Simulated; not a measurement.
All numbers below come from DFT PBE, scalar-relativistic, plane waves, PAW. Settings: cutoff 420 eV, Γ-centred meshes spaced at most about 0.3 Å⁻¹, and about 0.25 Å⁻¹ or finer for metals (2π included), Gaussian smearing. No spin polarisation.

Temperature and zero-point effects are left out.

Two relaxed structures of ZnCd2Te2S:

A.

```yaml
crystal:
  lattice:
    - [5.96269, 0.00000, 0.00000]
    - [0.00000, 5.96269, 0.00000]
    - [0.00000, 0.00000, 5.45065]
  atoms:
    - { symbol: Zn, position: [0.50000, 0.50000, 0.00000] }
    - { symbol: Cd, position: [0.00000, 0.50000, 0.50000] }
    - { symbol: Cd, position: [0.50000, 0.00000, 0.50000] }
    - { symbol: Te, position: [0.50000, 0.50000, 0.50000] }
    - { symbol: Te, position: [0.00000, 0.00000, 0.50000] }
    - { symbol: S, position: [0.00000, 0.00000, 0.00000] }
```

B.

```yaml
crystal:
  lattice:
    - [5.36101, 0.00000, 0.00000]
    - [0.00000, 5.36101, 0.00000]
    - [0.00000, 0.00000, 6.09509]
  atoms:
    - { symbol: Zn, position: [0.50000, 0.50000, 0.00000] }
    - { symbol: Cd, position: [0.50000, 0.00000, 0.50000] }
    - { symbol: Cd, position: [0.00000, 0.50000, 0.50000] }
    - { symbol: Te, position: [0.50000, 0.00000, 0.00000] }
    - { symbol: Te, position: [0.00000, 0.50000, 0.00000] }
    - { symbol: S, position: [0.00000, 0.00000, 0.50000] }
```

Question: Which would you expect to be lower, and how large is the difference?

Answer: B is lower, by 86 meV/atom. A has space group P4/mmm (No. 123), 32.3 Å³/atom and no gap on its mesh; B has space group P4/mmm (No. 123), 29.2 Å³/atom and no gap. Counting S or Te atoms around Cd and Zn (for each partner element, those within 1.25 times its shortest distance or 1.15 times the sum of covalent radii, where it is the nearest in units of that sum or under 1.3), A has Zn 2, Cd 4 and B has Zn 4, Cd 4. The denser one is the lower, and pressure would at first widen the difference. Even the lower one lies +0.06 eV/atom against the reference forms of the elements (uncorrected), so neither is stable at this level. In A, Zn has 2 Te at 2.73 Å; around Cd lie 4 Te at 2.98 Å; Te on its first site has 2 Zn at 2.73 Å and 4 Cd at 2.98 Å; S is surrounded by 2 Te at 2.73 Å; 1 more site not described. In B, around Zn lie 4 Te at 2.68 Å; Cd has 2 S at 2.68 Å and 2 Te at 3.05 Å; Te has 2 Zn at 2.68 Å and 2 Cd at 3.05 Å; S is surrounded by 4 Cd at 2.68 Å. Both come from invented guesses. The lowest form computed isn't among them: it has space group Pmm2 (No. 25), 27.0 Å³/atom and lies 172 meV/atom below the best shown.

Spin–orbit coupling, which can matter for Te, is left out. The zero gap of P4/mmm at 29.2 Å³/atom may come from the functional, which often closes small gaps. Cells relaxed within their symmetry can be saddle points. Some types were kept out of the candidates beforehand, so the set may lack a known form.
